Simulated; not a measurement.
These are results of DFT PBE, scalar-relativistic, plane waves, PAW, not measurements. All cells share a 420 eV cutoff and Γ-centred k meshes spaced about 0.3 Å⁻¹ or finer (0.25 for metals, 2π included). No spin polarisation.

All energies are static (0 K, no zero-point motion).

Two forms of ZrTi2B3 were relaxed alike.

1.

```cif
data_structure
_symmetry_space_group_name_H-M 'P-6m2'
_symmetry_Int_Tables_number 187
_cell_length_a 4.7869
_cell_length_b 4.7869
_cell_length_c 3.8857
_cell_angle_alpha 90.000
_cell_angle_beta 90.000
_cell_angle_gamma 120.000
_cell_volume 77.11
loop_
_atom_site_label
_atom_site_type_symbol
_atom_site_symmetry_multiplicity
_atom_site_Wyckoff_symbol
_atom_site_fract_x
_atom_site_fract_y
_atom_site_fract_z
_atom_site_occupancy
Zr1 Zr 1 a 0.00000 0.00000 0.00000 1
Ti1 Ti 1 f 0.66667 0.33333 0.50000 1
Ti2 Ti 1 c 0.33333 0.66667 0.00000 1
B1 B 3 k 0.20569 0.79431 0.50000 1
```

2.

```cif
data_structure
_symmetry_space_group_name_H-M 'P6/mmm'
_symmetry_Int_Tables_number 191
_cell_length_a 4.9410
_cell_length_b 4.9410
_cell_length_c 3.5453
_cell_angle_alpha 90.000
_cell_angle_beta 90.000
_cell_angle_gamma 120.000
_cell_volume 74.96
loop_
_atom_site_label
_atom_site_type_symbol
_atom_site_symmetry_multiplicity
_atom_site_Wyckoff_symbol
_atom_site_fract_x
_atom_site_fract_y
_atom_site_fract_z
_atom_site_occupancy
Zr1 Zr 1 b 0.00000 0.00000 0.50000 1
Ti1 Ti 2 c 0.66667 0.33333 0.00000 1
B1 B 3 g 0.50000 0.50000 0.50000 1
```

Question: Which placement of the atoms is lower in energy, and by how much?

Answer: Cell 2 is lower, by 49 meV/atom. The two share one framework of sites and differ in which element sits where. Cell 1 has space group P-6m2 (No. 187), 12.9 Å³/atom and no gap on its mesh; cell 2 has space group P6/mmm (No. 191), 12.5 Å³/atom and no gap. Counting B atoms around Ti and Zr (those within 1.25 times the shortest such distance or 1.15 times the sum of covalent radii, 1.27 where that leaves under three), cell 1 and cell 2 both have Zr 6, Ti 6. Cell 1 holds B–B units of three or more atoms (shortest 1.83 Å); in cell 2 the shortest B–B distance is 2.47 Å. In cell 1, Zr is surrounded by 6 B at 2.59 Å, 3 Ti at 2.76 Å and 6 Ti at 3.38 Å; Ti on its first site is surrounded by 6 B at 2.42 Å, 6 Zr at 3.38 Å and 6 Ti at 3.38 Å; B has 2 B at 1.83 Å, 2 Ti at 2.21 Å, 2 Ti at 2.42 Å and 2 Zr at 2.59 Å; 1 more site not described. In cell 2, around Zr lie 6 B at 2.47 Å and 12 Ti at 3.36 Å; Ti is surrounded by 6 B at 2.28 Å, 3 Ti at 2.85 Å and 6 Zr at 3.36 Å; B is surrounded by 4 Ti at 2.28 Å, 2 Zr at 2.47 Å and 4 B at 2.47 Å. Both come from trial cells of a structure search, whose lowest cell (Amm2, 12.5 Å³/atom) lies 84 meV/atom below the lower of the two.

Trial moments fell under 0.15 μB along the way in P-6m2 and P6/mmm; another start might hold them. With atoms moved at random, cell 2 (by 84 meV/atom) fell into a lower structure and cell 1 came back.

Wall-clock times, where recorded: PBE single point (2 runs, 6 atoms), 6.8 to 11 s each on one thread; PBE cell relaxation (3 runs, 6 atoms), 14 to 35 s each on one thread; PBE phonon run, 2 min on 3 threads. They ran on AMD EPYC 9R45 (Zen 5). Launch command of the longest: `dft run input.yaml --threads 3 --pin off --max-ram 7680MiB --backend cpu --events-out ev --progress --plain --runs-dir out`. Each time covers all that its run computed. The hosts were shared with other jobs. The program was a development build.
